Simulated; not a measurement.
**ZnH2O2: one candidate of a structure search**

Aim: relax a trial structure of ZnH2O2 and see where it ends.

Method: DFT PBE, scalar-relativistic, plane waves, PAW.

**1. Starting point**

It takes space group P-3m1 (No. 164, trigonal). Conventional cell: a = 3.239 Å, b = 3.239 Å, c = 19.000 Å, α = 90.00°, β = 90.00°, γ = 120.00°. Zn (site symmetry -3m) has 6 O at 2.14 Å as nearest neighbours. H (site symmetry 3m) is surrounded by 1 O at 0.98 Å. O (site symmetry 3m) is surrounded by 1 H at 0.98 Å.

Structure file:

```
Zn H O
1.0
     3.23932    0.00000    0.00000
    -1.61966    2.80533    0.00000
     0.00000    0.00000   19.00000
Zn H O
1 2 2
Direct
  0.00000 0.00000 0.50000
  0.66667 0.33333 0.39344
  0.33333 0.66667 0.60656
  0.33333 0.66667 0.55519
  0.66667 0.33333 0.44481
```

A structure generator made this guess: species swapped into a sheet modelled on a layer of ZnH2O2. Its size is a rough estimate.

Only a and b are periodic; c spans vacuum, so the box's volume, pressure and space group aren't properties of the sheet.

**2. The guess as it stands, on a coarse mesh**

File input.yaml:

```yaml
crystal:
  lattice:
    - [3.239322, 0.0, 0.0]
    - [-1.619661, 2.805335, 0.0]
    - [0.0, 0.0, 19.0]
  atoms:
    - { symbol: Zn, position: [0.0, 0.0, 0.5] }
    - { symbol: H, position: [0.66666667, 0.33333333, 0.39344026] }
    - { symbol: H, position: [0.33333333, 0.66666667, 0.60655974] }
    - { symbol: O, position: [0.33333333, 0.66666667, 0.55518884] }
    - { symbol: O, position: [0.66666667, 0.33333333, 0.44481116] }
  periodic: [true, true, false]
basis:
  ecutwfc: 420
kpoints:
  mp_grid: { grid: [6, 6, 1] }
hamiltonian:
  xc: pbe
scf:
  occupations: { method: gaussian, width: 0.1 }
  lower_state_search: "off"
output:
  forces: true
  stress: true
  eigenvalues: true
```

Started as:

```sh
> dft run input.yaml --threads 1 --pin off --max-ram 2048MiB --backend cpu --events-out ev --progress --plain --runs-dir out
```

Log, cut to the lines that bear on the results:

```text
Warning: crystal.periodic: the lattice vector that does not repeat stood 0.000° off the slab's normal, 19.000 Å along it as the deck builds it. The run solves the slab on a vector along the normal, 31.899 Å long, with every atom where it was (on the deck's vector they left 14.95 Å outside [...]
Warning: RAYON_NUM_THREADS=1 ignored (pool sized by the plan → 1); use --threads N
[...]
Pseudopotentials: kind: paw
Pseudopotential: Zn, paw, valence charge 12, recommended cutoff 420 eV (normal), Zn.paw
Pseudopotential: H, paw, valence charge 1, recommended cutoff 420 eV (normal), H.paw
Pseudopotential: O, paw, valence charge 6, recommended cutoff 420 eV (normal), O.paw
Functional definition: PBE
[...]
Crystal: 5 atoms, lattice volume = 289.874 Å³
[...]
Free energy (F): -4486.210256 eV
[...]
E sigma→0 (E₀):  -4486.210256 eV
Fermi energy:    -2.861278 eV
[...]
--- Forces (eV/Å), atoms counted from 1 ---
  atom   1  Zn     0.00000000     0.00000000     0.00000000
  atom   2  H      0.00000000     0.00000000     0.44036281
  atom   3  H     -0.00000000    -0.00000000    -0.44036281
  atom   4  O      0.00000000     0.00000000     0.20626759
  atom   5  O     -0.00000000    -0.00000000    -0.20626759
[...]
--- 2D stress c σ (N/m, compression-positive) ---
       -0.479513       0.000000       0.000000
        0.000000      -0.479513       0.000000
        0.000000       0.000000       0.000000
  P = ½ c Tr σ = -0.4795 N/m
--- Band table (eV; the first three rows and the last of 7) ---
  k-point 0: bands = ["-22.5848", "-22.0055", "-11.3968", "-8.8900", "-8.6585", "-8.6585", "-7.7679", "-7.7679", "-7.5645", "-4.9492", "-4.9492", "-4.0383", "-4.0383", "-1.6874 (-1.6874°)", "-0.8957 (-0.8958°)", "0.1291", "0.2691", "0.7065"]
[...]
  ° read free of the cell's end (the report's vacuum.weakly_bound_levels)
```

It took 3.9 s on 1 thread of Intel Xeon Platinum 8259CL at 2.50GHz (Skylake/Cascade Lake), shared host; peak memory 0.5 GiB.

From the probe: largest force 0.44 eV/Å, gap on this mesh 2.35 eV. A guess like this is first relaxed loosely on the coarse mesh.

**3. Coarse relaxation**

input.yaml: that of step 2 with these lines changed.

```diff
@@ -25 +25,6 @@
   eigenvalues: true
+relax:
+  adjacent_minimum: "off"
+  f_tol: 0.04
+  max_steps: 70
+  cell: { stress_2d_tol: 0.16 }
```

Started as:

```sh
> dft run input.yaml --threads 1 --pin off --max-ram 2048MiB --backend cpu --events-out ev --progress --plain --runs-dir out
```

Log:

```text
Warning: crystal.periodic: the lattice vector that does not repeat stood 0.000° off the slab's normal, 19.000 Å along it as the deck builds it. The run solves the slab on a vector along the normal, 31.899 Å long, with every atom where it was (on the deck's vector they left 14.95 Å outside them, and the widest stretch free of ions among them is 1.05 Å). A fractional position that the run reports is one of the run's cell, which starts as this one, and not of the deck's: it goes into a deck with that cell's vectors. The slab on that cell runs as it stands in a deck that lists each atom with its symbol and moment, types crystal.periodic and leaves out crystal.checkpoint, crystal.saddle_side, crystal.structure_sha256, crystal.space_group, crystal.setting, crystal.reduce_to_primitive, crystal.supercell, crystal.defects and each atom's wyckoff. Where those keys changed the vectors of the plane, lay the indices of each lattice_plane and lattice_line anew on these rows. Along the normal they count this vector already. An outside_sphere can name other atoms there (type this run's as sites). In the order of the run's atom list the slab is: crystal.lattice: [[3.239322, 0.0, 0.0], [-1.619661, 2.805335, 0.0], [0.0, -0.0, 31.898540240000003]]; position: [0.0, 0.0, 0.2978192709924459]; position: [0.6666666699999999, 0.3333333299999999, 0.23434818282455672]; position: [0.3333333299999999, 0.6666666699999999, 0.36129035916033503]; position: [0.3333333299999999, 0.6666666699999999, 0.3306918711838834]; position: [0.6666666699999999, 0.3333333299999999, 0.2649466708010084];
Warning: RAYON_NUM_THREADS=1 ignored (pool sized by the plan → 1); use --threads N
crystal.periodic: the lattice vector that does not repeat stood 0.000° off the slab's normal, 19.000 Å along it as the deck builds it. The run solves the slab on a vector along the normal, 31.899 Å long, with every atom where it was (on the deck's vector they left 14.95 Å outside them, and the widest stretch free of ions among them is 1.05 Å). A fractional position that the run reports is one of the run's cell, which starts as this one, and not of the deck's: it goes into a deck with that cell's vectors. The slab on that cell runs as it stands in a deck that lists each atom with its symbol and moment, types crystal.periodic and leaves out crystal.checkpoint, crystal.saddle_side, crystal.structure_sha256, crystal.space_group, crystal.setting, crystal.reduce_to_primitive, crystal.supercell, crystal.defects and each atom's wyckoff. Where those keys changed the vectors of the plane, lay the indices of each lattice_plane and lattice_line anew on these rows. Along the normal they count this vector already. An outside_sphere can name other atoms there (type this run's as sites). In the order of the run's atom list the slab is: crystal.lattice: [[3.239322, 0.0, 0.0], [-1.619661, 2.805335, 0.0], [0.0, -0.0, 31.898540240000003]]; position: [0.0, 0.0, 0.2978192709924459]; position: [0.6666666699999999, 0.3333333299999999, 0.23434818282455672]; position: [0.3333333299999999, 0.6666666699999999, 0.36129035916033503]; position: [0.3333333299999999, 0.6666666699999999, 0.3306918711838834]; position: [0.6666666699999999, 0.3333333299999999, 0.2649466708010084];
Engine: dft, x86_64-unknown-linux-gnu
[... 5 set-up lines as earlier in the session ...]
  parameter kappa = 0.804
  parameter beta = 0.06672455060314922
  exchange = pbe_x(kappa = kappa, mu = beta*pi^2/3)
  correlation = pbe_c(beta = beta)
Crystal: 5 atoms, lattice volume = 289.874 Å³
Basis set: ecut = 420 eV, 5795 PW (Γ), exchange–correlation on 48×48×432 points (8 copies of the dense FFT grid, shifted against one another)
Bands: 18, of which v1, the nominal top of the filled ones, is band 13 counted from 1 (12 counted from 0)
Symmetry: 12 space group operations
Space group: P-3m1 (ITA 164), of the structure as read, at distance tolerance 6.6e-5 Å
k-points: 7 of 36
Non-local potential: Zn, projectors of the file, l = 0: 2, l = 1: 2, l = 2: 3, l = 3: 1
Non-local potential: H, projectors of the file, l = 0: 2, l = 1: 1
Non-local potential: O, projectors of the file, l = 0: 2, l = 1: 2, l = 2: 1
PAW form: soft (Blöchl's): semilocal exchange-correlation on the pseudo side does not see the compensation charge
PAW one-centre angular grid: Zn, 590 points (default); XC on 64 Gauss nodes
PAW one-centre angular grid: H, 110 points (default); XC on 64 Gauss nodes
PAW one-centre angular grid: O, 110 points (default); XC on 64 Gauss nodes
Initial density: superposition of atomic densities (neutral atoms: chi_scale 0, normalization atom), corrected by the library's trained network
Initial wavefunctions: pseudopotential atomic-orbital guess
Functional: x = pbe(κ = 0.804, μ = 0.2195149727645171), c = pbe(β = 0.06672455060314922)
SCF iter   1: F=—  HF=-4486.212206 eV  |F-HF|=—  |Δ(HF+E_count)|=         —  Δρ=1.29e-3  dr2=5.45e-3  ethr=1.77e-3  ⟨swp⟩=6.1  Hψ=715  notcnv=0
preconditioner: auto → Resta (q_TF=auto, 1.825 Å⁻¹)  ε∞=1.9  [insulator: Δε(μ)=2.414 eV  Ē_g=11.934 eV  σ=0.100 eV  W_gap=1.00  n_scr=18 (ndim 8)  ℏωp=11.1 eV  f_vac=0.814  D(μ)=0.00/eV (n_scr^D=0)  ε∞_Penn≈1.9  vacuum switching on, ρ_ref=1.0e-2 e/Å³]
SCF iter   2: F=—  HF=-4486.210631 eV  |F-HF|=—  |Δ(HF+E_count)|=   1.58e-3  Δρ=7.17e-4  dr2=1.53e-3  ethr=2.09e-5  ⟨swp⟩=2.3  Hψ=287  notcnv=0  defer=2
SCF iter   3: F=—  HF=-4486.210426 eV  |F-HF|=—  |Δ(HF+E_count)|=   2.05e-4  Δρ=4.89e-4  dr2=6.91e-4  ethr=5.90e-6  ⟨swp⟩=2.0  Hψ=210  notcnv=0  defer=2
SCF iter   4: F=—  HF=-4486.210265 eV  |F-HF|=—  |Δ(HF+E_count)|=   1.60e-4  Δρ=5.87e-5  dr2=6.05e-6  ethr=2.66e-6  ⟨swp⟩=2.0  Hψ=196  notcnv=0  defer=2
SCF iter   5: F=—  HF=-4486.210253 eV  |F-HF|=—  |Δ(HF+E_count)|=   1.22e-5  Δρ=3.15e-5  dr2=2.00e-6  ethr=2.33e-8  ⟨swp⟩=2.7  Hψ=238  notcnv=0  defer=7
SCF iter   6: F=—  HF=-4486.210256 eV  |F-HF|=—  |Δ(HF+E_count)|=   2.57e-6  Δρ=1.34e-5  dr2=3.81e-7  ethr=7.68e-9  ⟨swp⟩=2.1  Hψ=197  notcnv=0  defer=7
iter 7 did not close the SCF: its close was put off until two iterations running show no level that it waits for move by more than its bar (scf_convergence_deferred on its scf_iter line)
SCF iter   7: F=-4486.210256 eV  HF=-4486.210256 eV  |F-HF|=2.23e-8  |Δ(HF+E_count)|=   3.82e-8  Δρ=2.02e-6  dr2=8.73e-9  ethr=3.85e-10  ⟨swp⟩=13.0  Hψ=762  notcnv=0
iter 8 did not close the SCF: its close was put off until two iterations running show no level that it waits for move by more than its bar (scf_convergence_deferred on its scf_iter line)
SCF iter   8: F=-4486.210256 eV  HF=-4486.210256 eV  |F-HF|=1.74e-9  |Δ(HF+E_count)|=   2.44e-8  Δρ=5.49e-7  dr2=5.74e-10  ethr=3.36e-11  ⟨swp⟩=3.4  Hψ=489  notcnv=0
SCF iter   9: F=-4486.210256 eV  HF=-4486.210256 eV  |F-HF|=9.09e-12  |Δ(HF+E_count)|=   2.11e-9  Δρ=7.39e-8  dr2=1.18e-11  ethr=2.21e-12  ⟨swp⟩=2.0  Hψ=393  notcnv=0
SCF 1 converged in 9 iterations: F = -4486.210256 eV  dr2 = 1.18e-11
relax step   1: F+E_penalty+E_count = -4486.21025559 eV  Δ(F+E_penalty+E_count) = +0.000e0 eV  max|allowed force component| = 4.404e-1 eV/Å  Δτ_max = 0.0000 Å  P = -0.479 N/m  Ω = 289.874 Å³  fix = [c, alpha, beta]  reactions: c -0.000 N/m  (9 SCF iters, dr2 threshold 1.00e-7 eV, accepted)
Crystal: 5 atoms, lattice volume = 291.009 Å³
Basis set: ecut = 420 eV, 5807 PW (Γ), exchange–correlation on 48×48×432 points (8 copies of the dense FFT grid, shifted against one another)
Initial density: handed on by an earlier stage of this run
Initial wavefunctions: those handed on with the density
iter 1 solved again at ethr=6.14e-5 eV; its pass at ethr=3.10e-3 eV (dr2=1.60e-2 eV) is discarded
SCF iter   1: F=—  HF=-4486.220684 eV  |F-HF|=—  |Δ(HF+E_count)|=         —  Δρ=3.30e-3  dr2=1.50e-2  ethr=6.14e-5  ⟨swp⟩=1.9  Hψ=640  notcnv=0
preconditioner: auto → Resta (q_TF=auto, 1.824 Å⁻¹)  ε∞=1.9  [insulator: Δε(μ)=2.431 eV  Ē_g=11.915 eV  σ=0.100 eV  W_gap=1.00  n_scr=18 (ndim 8)  ℏωp=11.1 eV  f_vac=0.818  D(μ)=0.00/eV (n_scr^D=0)  ε∞_Penn≈1.9  vacuum switching on, ρ_ref=1.0e-2 e/Å³]
SCF iter   2: F=—  HF=-4486.217744 eV  |F-HF|=—  |Δ(HF+E_count)|=   2.94e-3  Δρ=1.43e-3  dr2=1.64e-3  ethr=5.76e-5  ⟨swp⟩=2.0  Hψ=202  notcnv=0
SCF iter   3: F=—  HF=-4486.217741 eV  |F-HF|=—  |Δ(HF+E_count)|=   3.51e-6  Δρ=6.00e-4  dr2=4.11e-4  ethr=6.32e-6  ⟨swp⟩=2.0  Hψ=207  notcnv=0
SCF iter   4: F=—  HF=-4486.217731 eV  |F-HF|=—  |Δ(HF+E_count)|=   9.57e-6  Δρ=1.57e-4  dr2=3.30e-5  ethr=1.58e-6  ⟨swp⟩=2.0  Hψ=202  notcnv=0
SCF iter   5: F=—  HF=-4486.217735 eV  |F-HF|=—  |Δ(HF+E_count)|=   3.87e-6  Δρ=3.53e-5  dr2=2.40e-6  ethr=1.27e-7  ⟨swp⟩=2.3  Hψ=212  notcnv=0
SCF iter   6: F=-4486.217735 eV  HF=-4486.217734 eV  |F-HF|=3.02e-7  |Δ(HF+E_count)|=   8.28e-7  Δρ=1.53e-5  dr2=3.76e-7  ethr=1.92e-9  ⟨swp⟩=10.3  Hψ=751  notcnv=0
SCF 2 converged in 6 iterations: F = -4486.217735 eV  dr2 = 3.76e-7
relax step   2: F+E_penalty+E_count = -4486.21773462 eV  Δ(F+E_penalty+E_count) = -7.479e-3 eV  max|allowed force component| = 1.026e-1 eV/Å  Δτ_max = 0.0296 Å  P = -0.258 N/m  Ω = 291.009 Å³  energy of the carried Pulay correction = -9.284e-4 eV  fix = [c, alpha, beta]  reactions: c -0.000 N/m  (6 SCF iters, dr2 threshold 5.00e-7 eV, accepted)
Crystal: 5 atoms, lattice volume = 290.188 Å³
iter 1 solved again at ethr=1.04e-6 eV; its pass at ethr=3.10e-3 eV (dr2=2.69e-4 eV) is discarded
SCF iter   1: F=—  HF=-4486.218983 eV  |F-HF|=—  |Δ(HF+E_count)|=         —  Δρ=3.35e-4  dr2=2.53e-4  ethr=1.04e-6  ⟨swp⟩=2.4  Hψ=629  notcnv=0
preconditioner: auto → Resta (q_TF=auto, 1.825 Å⁻¹)  ε∞=1.9  [insulator: Δε(μ)=2.382 eV  Ē_g=11.921 eV  σ=0.100 eV  W_gap=1.00  n_scr=18 (ndim 8)  ℏωp=11.1 eV  f_vac=0.817  D(μ)=0.00/eV (n_scr^D=0)  ε∞_Penn≈1.9  vacuum switching on, ρ_ref=1.0e-2 e/Å³]
SCF iter   2: F=—  HF=-4486.218928 eV  |F-HF|=—  |Δ(HF+E_count)|=   5.49e-5  Δρ=1.43e-4  dr2=3.25e-5  ethr=9.71e-7  ⟨swp⟩=2.0  Hψ=217  notcnv=0
SCF iter   3: F=—  HF=-4486.218921 eV  |F-HF|=—  |Δ(HF+E_count)|=   7.49e-6  Δρ=4.77e-5  dr2=3.88e-6  ethr=1.25e-7  ⟨swp⟩=2.0  Hψ=203  notcnv=0
iter 4 did not close the SCF: its close was put off until two iterations running show no level that it waits for move by more than its bar (scf_convergence_deferred on its scf_iter line)
SCF iter   4: F=-4486.218920 eV  HF=-4486.218920 eV  |F-HF|=1.73e-7  |Δ(HF+E_count)|=   3.10e-7  Δρ=1.63e-5  dr2=4.48e-7  ethr=1.92e-9  ⟨swp⟩=8.6  Hψ=703  notcnv=0
SCF iter   5: F=-4486.218920 eV  HF=-4486.218920 eV  |F-HF|=3.87e-8  |Δ(HF+E_count)|=   7.12e-9  Δρ=6.25e-6  dr2=5.80e-8  ethr=1.72e-9  ⟨swp⟩=3.0  Hψ=495  notcnv=0
SCF 3 converged in 5 iterations: F = -4486.218920 eV  dr2 = 5.80e-8
relax step   3: F+E_penalty+E_count = -4486.21892025 eV  Δ(F+E_penalty+E_count) = -1.186e-3 eV  max|allowed force component| = 4.410e-3 eV/Å  Δτ_max = 0.0013 Å  P = -0.121 N/m  Ω = 290.188 Å³  energy of the carried Pulay correction = -2.567e-4 eV  fix = [c, alpha, beta]  reactions: c -0.000 N/m  (5 SCF iters, dr2 threshold 5.00e-7 eV, accepted)
Initial wavefunctions: pseudopotential atomic-orbital guess (no wavefunctions were taken with the density)
iter 1 solved again at ethr=2.56e-7 eV; its pass at ethr=3.10e-3 eV (dr2=6.66e-5 eV) is discarded
SCF iter   1: F=—  HF=-4486.218234 eV  |F-HF|=—  |Δ(HF+E_count)|=         —  Δρ=4.16e-5  dr2=1.65e-7  ethr=2.56e-7  ⟨swp⟩=4.7  Hψ=1171  notcnv=0
preconditioner: auto → Resta (q_TF=auto, 1.825 Å⁻¹)  ε∞=1.9  [insulator: Δε(μ)=2.371 eV  Ē_g=11.800 eV  σ=0.100 eV  W_gap=1.00  n_scr=18 (ndim 8)  ℏωp=11.1 eV  f_vac=0.817  D(μ)=0.00/eV (n_scr^D=0)  ε∞_Penn≈1.9  vacuum switching on, ρ_ref=1.0e-2 e/Å³]
SCF iter   2: F=—  HF=-4486.218802 eV  |F-HF|=—  |Δ(HF+E_count)|=   5.68e-4  Δρ=2.09e-5  dr2=5.31e-8  ethr=6.34e-10  ⟨swp⟩=2.9  Hψ=261  notcnv=0
SCF iter   3: F=—  HF=-4486.219020 eV  |F-HF|=—  |Δ(HF+E_count)|=   2.18e-4  Δρ=1.02e-5  dr2=1.07e-8  ethr=2.04e-10  ⟨swp⟩=2.0  Hψ=203  notcnv=0
SCF iter   4: F=—  HF=-4486.219149 eV  |F-HF|=—  |Δ(HF+E_count)|=   1.29e-4  Δρ=1.91e-7  dr2=2.60e-10  ethr=4.13e-11  ⟨swp⟩=2.6  Hψ=217  notcnv=0
iter 5 met the thresholds in force, and the SCF goes on: an eigenvalue changes by 9.47 meV, over its tolerance of 1.02 meV (output.eigenvalues, Limitations)
SCF iter   5: F=-4486.219149 eV  HF=-4486.219149 eV  |F-HF|=9.76e-8  |Δ(HF+E_count)|=   2.61e-8  Δρ=1.34e-7  dr2=4.17e-11  ethr=1.00e-12  ⟨swp⟩=12.1  Hψ=757  notcnv=0
iter 6 met the thresholds in force, and the SCF goes on: an eigenvalue changes by 6.80 meV, over its tolerance of 1.01 meV (output.eigenvalues, Limitations)
SCF iter   6: F=-4486.219149 eV  HF=-4486.219149 eV  |F-HF|=3.81e-8  |Δ(HF+E_count)|=   5.95e-8  Δρ=7.59e-8  dr2=1.05e-11  ethr=1.00e-12  ⟨swp⟩=3.3  Hψ=494  notcnv=0
Mixer restart at iter 6: flushing history
SCF iter   7: F=-4486.219149 eV  HF=-4486.219149 eV  |F-HF|=9.82e-11  |Δ(HF+E_count)|=   3.81e-8  Δρ=1.40e-7  dr2=4.60e-11  ethr=1.00e-12  ⟨swp⟩=4.1  Hψ=550  notcnv=0
SCF 4 converged in 7 iterations: F = -4486.219149 eV  dr2 = 4.60e-11
relax step   4: F+E_penalty+E_count = -4486.21914929 eV  Δ(F+E_penalty+E_count) = -2.290e-4 eV  max|allowed force component| = 4.454e-3 eV/Å  Δτ_max = 0.0000 Å  P = -0.113 N/m  Ω = 290.188 Å³  fix = [c, alpha, beta]  reactions: c -0.000 N/m  stress off target by 1.13e-1 N/m on what of the cell is left free  SCF on the basis re-selected at this cell (its energy is not comparable with the rows above)  (7 SCF iters)
basis re-selected at this cell: Δ(F+E_penalty+E_count) = -2.290e-4 eV, ΔP = +0.008 N/m vs the last step (what re-selecting the basis moved, of the pressure what is left beyond the Pulay correction that the steps carried, after the strain that the cell walked since its last selection, with what the two solves' SCF thresholds leave and, on support functions, any second-order correction that the steps lacked; it is no measure of the basis error at this ecutwfc). This SCF's stress stands 1.13e-1 N/m from its target on what of the cell is left free (relax.cell.stress_2d_tol is 1.60e-1 N/m) and its largest allowed force component is 4.45e-3 eV/Å (relax.f_tol is 4.00e-2 eV/Å): within both
SCF converged after 7 iterations
an eigenvalue changed by more than its tolerance at an iteration that met the thresholds in force, so the SCF went on 2 times, its first undamped step at iteration 6: the last check found none over its tolerance
Free energy (F): -4486.219149 eV
Harris-Foulkes:  -4486.219149 eV  (|F-HF|=9.82e-11)
Internal energy: -4486.219149 eV  (E = F + TS)
E sigma→0 (E₀):  -4486.219149 eV
Fermi energy:    -2.829936 eV
--- Per-component energies (eV) ---
  E_band       = -252.911178
  E_kinetic    = 508.496909
  E_local      = -48670.364322  (includes V_loc(G=0)·N_el)
  E_nonlocal   = 722.162174
  E_hartree    = 23964.915817
  E_xc         = -299.967819
  E_vxc        = -259.920980  (∫ρ·V_xc dr)
  E_paw        = -2153.235532  (= ΣΔE_a)
  E_vpaw       = -483.117946  (= ΣTr[D̂ρ^β])
  E_aug_tail   = 0.001912  (compensation charges beyond the density's cutoff)
  E_ewald      = 21441.771713
  E_smearing   = -0.000000  (= −TS)
  E_closure    = 0.000000  (closes the sum)
  Σ components = -4486.219149   (vs F -4486.219149, Δ=0.00e0)
--- Forces (eV/Å), atoms counted from 1 ---
  atom   1  Zn     0.00000000    -0.00000000     0.00000000
  atom   2  H     -0.00000000     0.00000000     0.00445397
  atom   3  H      0.00000000    -0.00000000    -0.00445397
  atom   4  O      0.00000000     0.00000000     0.00100752
  atom   5  O      0.00000000    -0.00000000    -0.00100752
  max |Σ_I F_I| component: 2.31e-18 eV/Å
--- 2D stress c σ (N/m, compression-positive) ---
       -0.113149       0.000000      -0.000000
        0.000000      -0.113149       0.000000
       -0.000000       0.000000      -0.000000
  P = ½ c Tr σ = -0.1131 N/m
--- Band table (eV; the first three rows and the last of 7) ---
  k-point 0: bands = ["-22.6770", "-22.0665", "-11.4466", "-8.8712", "-8.6733", "-8.6733", "-7.7284", "-7.7284", "-7.5178", "-4.9793", "-4.9793", "-4.0183", "-4.0183", "-1.6469 (-1.6469°)", "-0.8875 (-0.8875°)", "0.1325", "0.2624", "0.7200"]
  k-point 1: bands = ["-22.5588", "-22.0366", "-11.2433", "-9.4807", "-8.5813", "-7.9343", "-7.8471", "-7.7720", "-7.5740", "-5.7791", "-5.1878", "-4.6303", "-4.0459", "-0.8327 (-0.8327°)", "-0.3753 (-0.3754°)", "0.7018", "0.7927", "1.3219"]
  k-point 2: bands = ["-22.2948", "-21.9938", "-10.7431", "-9.9102", "-8.4446", "-8.3297", "-7.7278", "-7.6703", "-7.2764", "-6.6494", "-5.7300", "-5.6468", "-4.0384", "0.8055 (0.8055°)", "1.0171 (1.0171°)", "2.3066", "2.3581", "2.8657"]
  k-point 6: bands = ["-22.0250", "-22.0250", "-10.0923", "-10.0923", "-8.4494", "-8.4494", "-8.0595", "-7.6486", "-7.2879", "-7.2879", "-6.1388", "-5.1581", "-5.1581", "3.7875", "3.7875", "4.1423", "5.0113", "5.1588"]
  ° read free of the cell's end (the report's vacuum.weakly_bound_levels)
--- Relaxed structure (3 steps of the walk, 3 accepted, 1 SCFs on fresh bases) ---
  F+E_penalty+E_count = -4486.21914929 eV   max|allowed force component| = 4.454e-3 eV/Å   (the final SCF, on the basis selected at the relaxed cell)
  cell:  # Å, volume = 290.1877 Å³
    - [3.2410727778202997, 0.0, -3.6670471036101973e-85]
    - [-1.6205363889101498, 2.806851361106577, 4.79728352902868e-85]
    - [-3.6110473913551576e-84, 3.369993761350611e-84, 31.898540240000003]
  atoms:
    - { symbol: Zn, position: [3.740693127251235e-35, 1.8102126197800765e-50, 0.2978192709924459] }
    - { symbol: H, position: [0.6666666666666665, 0.3333333333333333, 0.235300649077824] }
    - { symbol: H, position: [0.33333333333333337, 0.6666666666666667, 0.36033789290706775] }
    - { symbol: O, position: [0.33333333333333337, 0.6666666666666667, 0.3300151969592783] }
    - { symbol: O, position: [0.6666666666666665, 0.3333333333333333, 0.2656233450256136] }
```

Wall time 16 s (1 thread of Intel Xeon Platinum 8259CL at 2.50GHz (Skylake/Cascade Lake), shared host); peak memory 0.53 GiB.

Relaxation path:

```tsv
step	energy from step 1 (eV/cell)	largest force component (eV/Å)	area (Å²)
1	0.0000	0.4404	9.087
2	-0.0075	0.1026	9.123
3	-0.0087	0.0044	9.097
4	-0.0089	0.0045	9.097
```

Step 1 is the start. The plane-wave basis is chosen anew at step 4, where the geometry repeats and the energy can jump. The program itself set the box along c to 31.9 Å, to cut off the images.

```tsv
	before	after
a (Å)	3.239	3.241
b (Å)	3.239	3.241
γ (°)	120.0	120.0
area (Å²/atom)	1.82	1.82
thickness between outermost nuclei (Å)	4.05	3.99
shortest distance (Å)	0.976	0.967
layer group	p-3m1 (No. 72)	p-3m1 (No. 72)
```

(Continued in part 2 of 2.)
